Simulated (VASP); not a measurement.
A run of VASP 6.6.1 is set up as follows.

The input INCAR:

```
  PREC = Accurate
  ENCUT = 600
  EDIFF = 1E-6
  ISMEAR = -1
  SIGMA = 0.05
  LREAL = False
  LASPH = True
  NELM = 60
  ALGO = Normal
  ISIF = 3
  LWAVE = False
  LCHARG = False
  GGA = PE
  IVDW = 1
  IBRION = 2
  NSW = 40
  EDIFFG = -0.01
```

KPOINTS

```
regular mesh
0
Gamma
  7 7 4
```

The input POSCAR:

```
CaBeBC
1.0
    3.3087300000      0.0000000000      0.0000000000
   -1.6543600000      2.8654400000      0.0000000000
    0.0000000000      0.0000000000      5.1304400000
Ca Be B C
1 1 1 1
Direct
    0.3333300000      0.6666700000      0.5285500000
    0.0000000000      0.0000000000      0.9787300000
    0.6666700000      0.3333300000      0.1480200000
    0.6666700000      0.3333300000      0.8683300000
```

Potentials or basis: VASP PAW PBE potentials, release 64 (Ca_sv, Be, B, C).

Launch:

```sh
$ cat potpaw_PBE.64/Ca_sv/POTCAR potpaw_PBE.64/Be/POTCAR potpaw_PBE.64/B/POTCAR potpaw_PBE.64/C/POTCAR > POTCAR
$ mpirun -np 1 vasp_std > vasp.out
```

(1) Predict the space group after relaxing (to 0.05 Å).

(2) Estimate the relaxed volume.

## Answers

(1) P3m1 (No. 156).

(2) 11.77 Å³/atom.

Caveat: atom-pairwise D2, TS and ULG terms overbind metals; pairwise dispersion overbinds metals, which lowers pressure and volume.

Time and hardware: the PBE+D2 cell relaxation behind this (4 atoms in its input) took 2.6 min of wall time on one MPI rank of Intel Xeon Platinum 8488C (Sapphire Rapids). The host was shared with other jobs.
